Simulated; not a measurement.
Ru2Pt: from a guess to a relaxed structure

Level of theory: DFT PBE, scalar-relativistic, plane waves, PAW. Cutoff 420 eV, Gaussian smearing, Γ-centred meshes. Cell and atoms relax first on a coarse mesh, the cell is then made exact in the group found at 0.06 to 0.08 Å, and last on a converged mesh; the steps can't lower the symmetry of their start. No spin polarisation.

A trial structure of Ru2Pt was built thus: species swapped into a database cell of WSe2 (P6_3/mmc, No. 194), with Pt on the W sites and Ru on the Se sites. Lengths were set from tabulated atomic sizes, so they are only a guess.

Space group P6_3/mmc (No. 194). a = 2.769 Å, b = 2.769 Å, c = 11.458 Å, α = 90.00°, β = 90.00°, γ = 120.00°
```
atom  site  symmetry       x       y       z
  Ru    4f       3m. 0.3333  0.6667  0.8710
  Pt    2c      -6m2  0.6667  0.3333  0.7500
```

Energies over the elements count from the elements' standard structures at the same level, with no fitted energy shifts.

Q: Which structure results?

A: The symmetry stays P6_3/mmc (No. 194). The volume per atom grows by 13.9 %, from 12.7 to 14.4 Å³. The shortest distance goes from 2.12 Å (Ru–Pt) to 2.58 Å (Ru–Ru). The ratio c/a of the conventional cell changes by a factor of 1.16. Conventional cell: a = 2.751 Å, c = 13.220 Å. Ru is surrounded by 3 Ru at 2.58 Å, 6 Ru at 2.75 Å and 3 Pt at 2.79 Å; Pt is surrounded by 6 Pt at 2.75 Å and 6 Ru at 2.79 Å.

```
Ru Pt
1.0
     2.75107    0.00000    0.00000
    -1.37553    2.38249    0.00000
     0.00000    0.00000   13.22017
Ru Pt
4 2
Cartesian
  0.0000 1.5883 12.2052
  1.3755 0.7942 5.5951
  0.0000 1.5883 7.6251
  1.3755 0.7942 1.0150
  1.3755 0.7942 9.9151
  0.0000 1.5883 3.3050
```

Q: Give its energy and gap.

A:

* Energy over the elements: +0.03 eV/atom
* Gap on the 12×12×4 mesh of the 6-atom cell: 0 eV (a metal)

The formation energy is too near zero to say whether this cell lies below the elements.

The last run used Gaussian smearing of 0.10 eV. The k mesh leaves some 4 meV/atom of noise in the energy of each metallic cell. These runs have no spin–orbit coupling, which can matter for Pt. A later test with randomly moved atoms came back to the same energy, though modes that don't fit the test's cell weren't probed. Another cell of the same search, in I4/mmm, lies 36 meV/atom lower, so this cell isn't the stable form at this level.

Wall time of the runs, where recorded: PBE single point (6 atoms), 4.8 s; PBE cell relaxation (3 runs, 3 to 6 atoms), 15 to 39 s each. They ran on one thread of AMD EPYC 9R45 (Zen 5). Launch command: `dft run input.yaml --threads 1 --pin off --max-ram 2560MiB --backend cpu --events-out ev --progress --plain --runs-dir out`. The times give a sense of scale, and aren't a controlled comparison. The hosts were shared, and the program was a development build.
